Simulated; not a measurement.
# A substitution in GdN

All numbers are results of PBE, scalar-relativistic (spin polarisation where moments were expected) in a plane-wave PAW code at 420 eV, Gaussian smearing of 0.05 eV, not measurements.

GdN was relaxed to zero pressure in the rocksalt structure.

It takes space group Fm-3m (No. 225, cubic). Conventional cell: a = 4.984 Å, b = 4.984 Å, c = 4.984 Å, α = 90.00°, β = 90.00°, γ = 90.00°. Gd (site symmetry m-3m) is surrounded by 6 N at 2.49 Å. Around N (site symmetry m-3m) lie 6 Gd at 2.49 Å. Neighbours are those within 15 % of a site's shortest distance, so a longer bond may be listed from one end only.

Results for GdN: a (Å) 4.984, V (Å³/atom) 15.48, shortest unlike bond (Å) 2.49, gap (eV) semimetal (overlap 0.5), largest moment (μB) 6.86, moments parallel, B0 (GPa) 147, E_f (eV/atom) -1.56.

All N is replaced by P and the cell relaxed again in the same space group. What comes out?

GdP: a (Å) 5.732, V (Å³/atom) 23.55, shortest unlike bond (Å) 2.87, gap (eV) semimetal (overlap 1.1), largest moment (μB) 6.93, moments parallel, B0 (GPa) 79, E_f (eV/atom) -1.63.

The volume changes by +52.2 %, or +15.0 % in mean length, and the shortest unlike bond by 0.38 Å. The bulk modulus goes from 146.6 to 79.2 GPa, as V^−1.5: with like bonding the larger cell is the softer. The formation energy moves by -0.07 eV/atom, so GdP is the more strongly bound against its own elements. For N, P the 3 valence electrons of Gd just fill the anion's shell; these members are semimetals at this level, the bands touching or overlapping.

Whether GdP forms in this structure isn't claimed. The magnetic order is the one that the runs kept or chose among a few; it needn't be the lowest. Without a U the 4f levels of Gd lie too near the Fermi level. Spin–orbit coupling is left out, which matters for the heaviest elements here. Semimetal marks a closed-shell electron count whose filled and empty bands touch or overlap (in eV, over the k-mesh); semilocal functionals overstate such overlaps, so the smaller ones may in fact be gaps. E_f is the formation energy from the elements run alike, at 0 K, without zero-point energy or any correction for the binding of gas molecules or dispersion between the molecules, chains or layers of the solid elements; it is good to about 0.01 eV/atom as a calculation, less where an element has an open f shell.

All runs used the PAW datasets of the set soft_2.

Timing: 16 of the runs behind this (inputs of 2 atoms) took 3 to 16 s of wall time each (median 5.3 s), on 2 threads of Intel Xeon Platinum 8259CL (Skylake/Cascade Lake) or Intel Xeon Platinum 8488C (Sapphire Rapids). Launch command of the longest: `dft run input.yaml --threads 2 --pin off --max-ram 3072MiB --backend cpu --events-out ev --progress --plain --runs-dir out`. The hosts were shared with other jobs. The program was a development build.
